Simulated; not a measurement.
Method: DFT PBE, scalar-relativistic, plane waves, PAW. Settings: cutoff 420 eV, Γ-centred meshes spaced at most about 0.3 Å⁻¹, and about 0.25 Å⁻¹ or finer for metals (2π included), Gaussian smearing. No spin polarisation.

These are static total energies at zero pressure.

Task: Order these relaxed structures of Zn2S by energy, lowest first, with the energy over the lowest of them.
A.

```cif
data_structure
_symmetry_space_group_name_H-M 'Fm-3m'
_symmetry_Int_Tables_number 225
_cell_length_a 6.1822
_cell_length_b 6.1822
_cell_length_c 6.1822
_cell_angle_alpha 90.000
_cell_angle_beta 90.000
_cell_angle_gamma 90.000
_cell_volume 236.28
loop_
_atom_site_label
_atom_site_type_symbol
_atom_site_symmetry_multiplicity
_atom_site_Wyckoff_symbol
_atom_site_fract_x
_atom_site_fract_y
_atom_site_fract_z
_atom_site_occupancy
Zn1 Zn 8 c 0.25000 0.75000 0.75000 1
S1 S 4 b 0.50000 0.00000 0.00000 1
```

B.

```cif
data_structure
_symmetry_space_group_name_H-M 'P6/mmm'
_symmetry_Int_Tables_number 191
_cell_length_a 4.2024
_cell_length_b 4.2024
_cell_length_c 3.5720
_cell_angle_alpha 90.000
_cell_angle_beta 90.000
_cell_angle_gamma 120.000
_cell_volume 54.63
loop_
_atom_site_label
_atom_site_type_symbol
_atom_site_symmetry_multiplicity
_atom_site_Wyckoff_symbol
_atom_site_fract_x
_atom_site_fract_y
_atom_site_fract_z
_atom_site_occupancy
Zn1 Zn 2 d 0.33333 0.66667 0.50000 1
S1 S 1 a 0.00000 0.00000 0.00000 1
```

C.

```cif
data_structure
_symmetry_space_group_name_H-M 'P3_121'
_symmetry_Int_Tables_number 152
_cell_length_a 6.6470
_cell_length_b 6.6470
_cell_length_c 6.3274
_cell_angle_alpha 90.000
_cell_angle_beta 90.000
_cell_angle_gamma 120.000
_cell_volume 242.11
loop_
_atom_site_label
_atom_site_type_symbol
_atom_site_symmetry_multiplicity
_atom_site_Wyckoff_symbol
_atom_site_fract_x
_atom_site_fract_y
_atom_site_fract_z
_atom_site_occupancy
Zn1 Zn 6 c 0.44364 0.33779 0.33860 1
S1 S 3 a 0.48509 0.00000 0.33333 1
```

Result: C (0 meV/atom), A (373 meV/atom), B (522 meV/atom). Forms: C P3_121; A anti-fluorite type, Fm-3m; B AlB2 type, P6/mmm. Counting S atoms around Zn (those within 1.25 times the shortest such distance or 1.15 times the sum of covalent radii, 1.27 where that leaves under three; the shortest distance is added where it exceeds 1.18 times the sum of covalent radii): C has Zn 2; A has Zn 4; B has Zn 6 from 3.0 Å. All come from invented guesses. The lowest form computed isn't among them: it has space group C2 (No. 5), 19.8 Å³/atom and lies 178 meV/atom below the best shown.

Cells relaxed within their symmetry can be saddle points. Some candidate types were left out of the draw beforehand, so a known form may be missing.
